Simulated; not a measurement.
Relaxing Na2Ru

Computed with an electronic-structure code, DFT PBE, scalar-relativistic, plane waves, PAW. Cutoff 420 eV, Γ-centred k mesh, Gaussian smearing, no spin polarisation in the final step.

Na2Ru was placed on the Cu2Sb structure type (P4/nmm, No. 129), with Ru in place of Sb, Na in place of Cu, at a guessed volume.

```
Na Ru
1.0
     4.04041    0.00000    0.00000
     0.00000    4.04041    0.00000
     0.00000    0.00000    6.16486
Na Ru
4 2
Direct
  0.00000 0.00000 0.00000
  0.50000 0.50000 0.00000
  0.00000 0.50000 0.27000
  0.50000 0.00000 0.73000
  0.00000 0.50000 0.70000
  0.50000 0.00000 0.30000
```

Steps on the 4×4×4 mesh (6 atoms). 12 of 30 steps are shown, and the free energy counts from the last. Trial steps that were taken back and renewals of the plane-wave basis can be among the rows.

| step | ΔF (meV/atom) | V (Å³/atom) | P (GPa) | largest force component (eV/Å) |
| --- | --- | --- | --- | --- |
| 1 | 876.6 | 16.77 | 13.97 | 1.485 |
| 4 | 587.7 | 19.59 | 1.42 | 0.311 |
| 6 | 512.4 | 19.00 | -0.38 | 0.322 |
| 9 | 462.8 | 18.41 | -1.10 | 0.567 |
| 12 | 362.9 | 18.32 | 5.52 | 0.090 |
| 14 | 247.7 | 20.02 | 2.10 | 0.055 |
| 17 | 115.7 | 20.55 | 2.26 | 0.600 |
| 19 | 86.8 | 21.28 | -0.23 | 0.048 |
| 22 | 33.5 | 21.75 | 1.55 | 0.052 |
| 25 | 5.0 | 23.33 | 0.35 | 0.173 |
| 27 | 1.3 | 23.63 | 0.24 | 0.015 |
| 30 | 0.0 | 24.12 | 0.04 | 0.004 |

Steps on the 10×10×4 mesh (6 atoms). 4 of 6 steps are shown, and the free energy counts from the last.

```
step  ΔF (meV/atom) V (Å³/atom) P (GPa) largest force component (eV/Å)
   1            3.4        24.34     0.07                           0.441
   2            0.8        24.37    -0.52                           0.235
   3            0.1        24.22    -0.17                           0.011
   6            0.0        24.14     0.00                           0.000
```

A final relaxation ran on a 10×10×4 mesh. The relaxed crystal, P4/nmm (No. 129):

```
Na Ru
1.0
     3.48381    0.00000    0.00000
     0.00000    3.48381    0.00000
     0.00000    0.00000   11.93282
Na Ru
4 2
Direct
  0.00000 0.00000 0.00000
  0.50000 0.50000 0.00000
  0.00000 0.50000 0.28534
  0.50000 0.00000 0.71466
  0.00000 0.50000 0.53240
  0.50000 0.00000 0.46760
```

For Na2Ru, the volume per atom is 24.14 Å³. The density is 3.37 g/cm³. The energy over the elements is 0.77 eV/atom and the gap on the 10×10×4 mesh is 0 eV (a metal).

Energies over the elements count from the elements' standard structures at the same level, with no empirical corrections.

The final run used a 10×10×4 mesh on its 6-atom cell and 0.10 eV smearing. The k mesh leaves about 4 meV/atom of noise in metals.

A later test with randomly moved atoms lowered the energy by 428 meV/atom on a coarse mesh, so it isn't stable against such moves and is likely a saddle point held by symmetry.

Cost: 7 runs of about 22 core-minutes in all, on Intel Xeon 6975P-C (Granite Rapids) (shared hosts).